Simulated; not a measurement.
All numbers below come from DFT PBE, scalar-relativistic, plane waves, PAW. All cells share a 420 eV cutoff and Γ-centred k meshes spaced about 0.3 Å⁻¹ or finer (0.25 for metals, 2π included). Collinear spin in cells that started with moments and kept them past the coarse steps, no spin elsewhere.

All energies are static (0 K, no zero-point motion). All come from trial cells, and lower structures may exist.

Question: These unrelaxed guesses for Gd3O5 are each relaxed within their symmetry. Order them by the energy at which they end, lowest first.
A.

Space group P-3m1 (No. 164). a = 3.780 Å, b = 3.780 Å, c = 9.830 Å, α = 90.00°, β = 90.00°, γ = 120.00°
```csv
atom,site,symmetry,x,y,z
Gd,2d,3m.,0.3333,0.6667,0.3350
Gd,1a,-3m.,0.0000,0.0000,0.0000
O,2c,3m.,0.0000,0.0000,0.2500
O,2d,3m.,0.6667,0.3333,0.9170
O,1b,-3m.,0.0000,0.0000,0.5000
```

B.

Space group P4/mmm (No. 123). a = 3.850 Å, b = 3.850 Å, c = 8.200 Å, α = 90.00°, β = 90.00°, γ = 90.00°
```json
{"atom": "Gd", "site": "1a", "symmetry": "4/mmm", "x": "0.0000", "y": "0.0000", "z": "0.0000"}
{"atom": "Gd", "site": "2h", "symmetry": "4mm", "x": "0.5000", "y": "0.5000", "z": "0.3350"}
{"atom": "O", "site": "4i", "symmetry": "2mm.", "x": "0.0000", "y": "0.5000", "z": "0.8350"}
{"atom": "O", "site": "1b", "symmetry": "4/mmm", "x": "0.0000", "y": "0.0000", "z": "0.5000"}
```

Answer: A (ends in P-3m1, 0 meV/atom), B (ends in P4/mmm, 113 meV/atom).

In such compounds of Gd a zero gap at this level may well be an artefact, since no Hubbard U is applied. The magnetic state reached may not be the lowest. Cells relaxed within their symmetry can be saddle points. Some types were kept out of the candidates beforehand, so the set may lack a known form.

Cost: 4 of the runs behind this (PBE cell relaxation; inputs of 8 atoms) took 1.8 to 9 min of wall time each, on one thread of Intel Xeon Platinum 8259CL (Skylake/Cascade Lake). Launch command: `dft run input.yaml --threads 1 --pin off --max-ram 2560MiB --backend cpu --events-out ev --progress --plain --runs-dir out`. The hosts were shared, so the times are rough. The program was a development build.
